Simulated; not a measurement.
# LaPb3 (AuCu3 type): how the settings move a single-point run

Aim: see which settings change the result for LaPb3 (AuCu3 type), by how much, and at what cost.

Program: an electronic-structure code. Level of theory: reference: DFT PBE, scalar-relativistic, plane waves, PAW. These are calculated values, not measurements.

1 further run of the same task is left out (set aside as unsound or not needed).

**1. The system as given**

Symmetry: Pm-3m, No. 221, cubic system. The conventional cell has a = 4.906 Å, b = 4.906 Å, c = 4.906 Å, α = 90.00°, β = 90.00°, γ = 90.00°. Around La (site symmetry m-3m) lie 12 Pb at 3.47 Å. Pb (site symmetry 4/mmm) is surrounded by 4 La at 3.47 Å and 8 Pb at 3.47 Å.

Coordinates:

```
CELL_PARAMETERS angstrom
4.90600 0.00000 0.00000
0.00000 4.90600 0.00000
0.00000 0.00000 4.90600
ATOMIC_POSITIONS crystal
La 0.00000 0.00000 0.00000
Pb 0.00000 0.50000 0.50000
Pb 0.50000 0.50000 0.00000
Pb 0.50000 0.00000 0.50000
```

**2. The reference run**

input.yaml reads:

```yaml
crystal:
  lattice:
    - [4.9059984847, 0.0, 0.0]
    - [0.0, 4.9059984847, 0.0]
    - [0.0, 0.0, 4.9059984847]
  atoms:
    - { symbol: La, position: [0.0, 0.0, 0.0] }
    - { symbol: Pb, position: [0.0, 0.5, 0.5] }
    - { symbol: Pb, position: [0.5, 0.5, 0.0] }
    - { symbol: Pb, position: [0.5, 0.0, 0.5] }
basis:
  ecutwfc: 420
  ecutrho_ratio: 4
kpoints:
  mp_grid: { grid: [6, 6, 6] }
hamiltonian:
  xc: pbe
scf:
  occupations: { method: gaussian, width: 0.05 }
output:
  forces: true
  stress: true
  eigenvalues: true
```

Command:

```sh
> dft run input.yaml --threads 4 --pin off --max-ram 6144MiB --backend cpu --events-out ev --progress --plain --runs-dir out
```

**3. Changed: xc rpbe**

input.yaml, as its differences from that of step 2:

```diff
@@ -16,3 +16,3 @@
 hamiltonian:
-  xc: pbe
+  xc: rpbe
 scf:
@@ -22,2 +22 @@
   stress: true
-  eigenvalues: true
```

**4. Changing settings: xc_grid 2, occupations.width 0.005, n_extra_bands 2**

input.yaml, as its differences from that of step 2:

```diff
@@ -13,2 +13,3 @@
   ecutrho_ratio: 4
+  xc_grid: 2
 kpoints:
@@ -18,3 +19,4 @@
 scf:
-  occupations: { method: gaussian, width: 0.05 }
+  occupations: { method: gaussian, width: 0.005 }
+  n_extra_bands: 2
 output:
@@ -22,2 +24 @@
   stress: true
-  eigenvalues: true
```

**5. Variant: occupations.method fermi_dirac, occupations.width 0.025, dr2_threshold 1.0e-08**

input.yaml, as its differences from that of step 2:

```diff
@@ -18,3 +18,4 @@
 scf:
-  occupations: { method: gaussian, width: 0.05 }
+  occupations: { method: fermi_dirac, width: 0.025 }
+  convergence: { dr2_threshold: 1.0e-08 }
 output:
@@ -22,2 +23 @@
   stress: true
-  eigenvalues: true
```

Before running it: what results should come out? Wanted: for each run, ending; energy change; pressure; gap; force.

As calculated:

| run | ending | energy change | pressure (GPa) | gap (eV) | force (eV/Å) | cycles | time |
| --- | --- | --- | --- | --- | --- | --- | --- |
| reference | converged | 0 | 2.3 | 0.00 | 0.00 | 6 | 1.4 s |
| 1: xc rpbe | converged | not comparable | 4.0 | 0.00 | 0.00 | 6 | 1.5 s |
| 2: xc_grid 2, occupations.width 0.005, n_extra_bands 2 | converged | +0.2 meV/atom (σ→0) | 2.3 | 0.00 | 0.00 | 6 | 1.5 s |
| 3: occupations.method fermi_dirac, occupations.width 0.025, dr2_threshold 1.0e-08 | converged | 0.0 meV/atom (σ→0) | 2.3 | 0.00 | 0.00 | 6 | 1.6 s |

Residual by cycle in the longest SCF loop of each run; runs are numbered as in the table. The quantity is the density residual dr2, in eV.

| cycle | reference | run 1 | run 2 | run 3 |
| --- | --- | --- | --- | --- |
| 1 | 0.0214 | 0.0196 | 0.0206 | 0.0223 |
| 2 | 0.00111 | 8.4e-4 | 0.00545 | 0.00108 |
| 3 | 2.4e-4 | 2.1e-4 | 3.1e-4 | 2.4e-4 |
| 4 | 6.6e-6 | 5.7e-6 | 7.2e-6 | 6.6e-6 |
| 5 | 2.5e-7 | 2.9e-7 | 9.5e-7 | 2.8e-7 |
| 6 | 4.5e-9 | 7.1e-9 | 5.5e-8 | 4.9e-9 |

What this shows: Of the converged runs whose energies compare with the reference's, «xc_grid 2, occupations.width 0.005, n_extra_bands 2» moves the energy most (+0.2 meV/atom) and «occupations.method fermi_dirac, occupations.width 0.025, dr2_threshold 1.0e-08» least (0.0 meV/atom). The pressure spans 2.3 to 4.0 GPa over the reference and the converged variants.

Cost: 4 timed runs behind this (inputs of 4 atoms) took 1.4 to 1.6 s of wall time each, on 4 threads of Arm Neoverse V1. For example: PBE single point, 1.4 s. The hosts were shared with other jobs. The program was a development build.
